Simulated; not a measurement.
Theory: DFT PBE, scalar-relativistic, plane waves, PAW. All cells share a 420 eV cutoff and Γ-centred k meshes spaced at most about 0.3 Å⁻¹ (about 0.25 or finer for metals, 2π included). No spin polarisation in the final relaxations.

These are static total energies at zero pressure.

Two forms of Sr₂B₃ were relaxed alike.

1. Space group R32 (No. 155), trigonal, a = 6.193 Å, c = 10.786 Å. Sr has 6 B at 2.89–3.04 Å; B is surrounded by 2 B at 1.64 Å and 4 Sr at 2.89–3.04 Å.

2. Space group I4/mmm (No. 139), tetragonal, a = 5.489 Å, c = 8.693 Å. Around Sr lie 4 B at 2.81 Å and 4 B at 3.50 Å; around B on a site of symmetry 4mm lie 1 B at 1.57 Å and 4 Sr at 2.81 Å; B on a site of symmetry 4/mmm has 2 B at 1.57 Å.

Question: Which is lower in energy, and by how much?

Answer: Cell 1 is lower, by 123 meV/atom. Cell 1 has space group R32 (No. 155), 23.9 Å³/atom and no gap on its mesh; cell 2 has space group I4/mmm (No. 139), 26.2 Å³/atom and no gap. Counting B atoms around Sr (those within 1.25 times the shortest such distance or 1.15 times the sum of covalent radii; a plus sign parts nearer from farther groups), cell 1 has Sr 6 and cell 2 has Sr 4+4. Cell 1 and cell 2 both hold B–B units of three or more atoms. The denser one is the lower, and pressure would at first widen the difference. Even the lower one lies +0.40 eV/atom against the reference forms of the elements (uncorrected), so neither is stable at this level. Both come from invented guesses. A third cell relaxed alike, in P-4m2, lies 133 meV/atom below the lower of the two.

A magnetic state wasn't ruled out in cells without spin, among them R32, I4/mmm. Cells relaxed within their symmetry can be saddle points.

Cost: 3 of the runs behind this (PBE cell relaxation; inputs of 5 atoms) took 83 s to 3.7 min of wall time each, on one thread of Intel Xeon Platinum 8259CL (Skylake/Cascade Lake). Launch command: `dft run input.yaml --threads 1 --pin off --max-ram 2560MiB --backend cpu --events-out ev --progress --plain --runs-dir out`. The hosts were shared, and the program was a development build.
